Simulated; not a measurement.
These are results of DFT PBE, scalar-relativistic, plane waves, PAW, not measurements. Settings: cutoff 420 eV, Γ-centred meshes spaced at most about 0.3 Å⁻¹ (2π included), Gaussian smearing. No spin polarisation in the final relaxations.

These are static total energies at zero pressure. All come from trial cells, and lower structures may exist.

Problem. Which of these relaxed structures of AlBAs2 is the lowest in energy?
1.

```cif
data_structure
_symmetry_space_group_name_H-M 'P3m1'
_symmetry_Int_Tables_number 156
_cell_length_a 3.6973
_cell_length_b 3.6973
_cell_length_c 6.2809
_cell_angle_alpha 90.000
_cell_angle_beta 90.000
_cell_angle_gamma 120.000
_cell_volume 74.36
loop_
_atom_site_label
_atom_site_type_symbol
_atom_site_symmetry_multiplicity
_atom_site_Wyckoff_symbol
_atom_site_fract_x
_atom_site_fract_y
_atom_site_fract_z
_atom_site_occupancy
Al1 Al 1 a 0.00000 0.00000 0.50415 1
B1 B 1 c 0.66667 0.33333 0.00666 1
As1 As 1 c 0.66667 0.33333 0.34044 1
As2 As 1 a 0.00000 0.00000 0.90075 1
```

2.

```cif
data_structure
_symmetry_space_group_name_H-M 'R3m:H'
_symmetry_Int_Tables_number 160
_cell_length_a 3.7157
_cell_length_b 3.7157
_cell_length_c 18.7180
_cell_angle_alpha 90.000
_cell_angle_beta 90.000
_cell_angle_gamma 120.000
_cell_volume 223.81
loop_
_atom_site_label
_atom_site_type_symbol
_atom_site_symmetry_multiplicity
_atom_site_Wyckoff_symbol
_atom_site_fract_x
_atom_site_fract_y
_atom_site_fract_z
_atom_site_occupancy
Al1 Al 3 a 0.33333 0.66667 0.16752 1
B1 B 3 a 0.00000 0.00000 0.00210 1
As1 As 3 a 0.33333 0.66667 0.30029 1
As2 As 3 a 0.00000 0.00000 0.11342 1
```

3.

```cif
data_structure
_symmetry_space_group_name_H-M 'P-4m2'
_symmetry_Int_Tables_number 115
_cell_length_a 3.6800
_cell_length_b 3.6800
_cell_length_c 5.4596
_cell_angle_alpha 90.000
_cell_angle_beta 90.000
_cell_angle_gamma 90.000
_cell_volume 73.94
loop_
_atom_site_label
_atom_site_type_symbol
_atom_site_symmetry_multiplicity
_atom_site_Wyckoff_symbol
_atom_site_fract_x
_atom_site_fract_y
_atom_site_fract_z
_atom_site_occupancy
Al1 Al 1 a 0.00000 0.00000 0.00000 1
B1 B 1 c 0.50000 0.50000 0.50000 1
As1 As 2 g 0.50000 0.00000 0.71169 1
```

Solution. 3. It has Al and B ordered on zinc blende sites, space group P-4m2 (No. 115); the next, 2, with Al and B ordered on zinc blende sites, space group R3m (No. 160), lies 25 meV/atom higher. Counting As atoms around Al and B (those within 1.25 times the shortest such distance or 1.15 times the sum of covalent radii), the lowest and the next both have Al 4, B 4.

Cells relaxed within their symmetry can be saddle points. Some structure types and database cells were kept out of the candidates from the start, so a known form may be missing.

Run times: 3 of the runs behind this (PBE cell relaxation; inputs of 4 atoms) needed 26 s to 1.8 min of wall time each, on one thread of Intel Xeon Platinum 8259CL (Skylake/Cascade Lake). Launch command: `dft run input.yaml --threads 1 --pin off --max-ram 2560MiB --backend cpu --events-out ev --progress --plain --runs-dir out`. The hosts were shared, and the program was a development build.
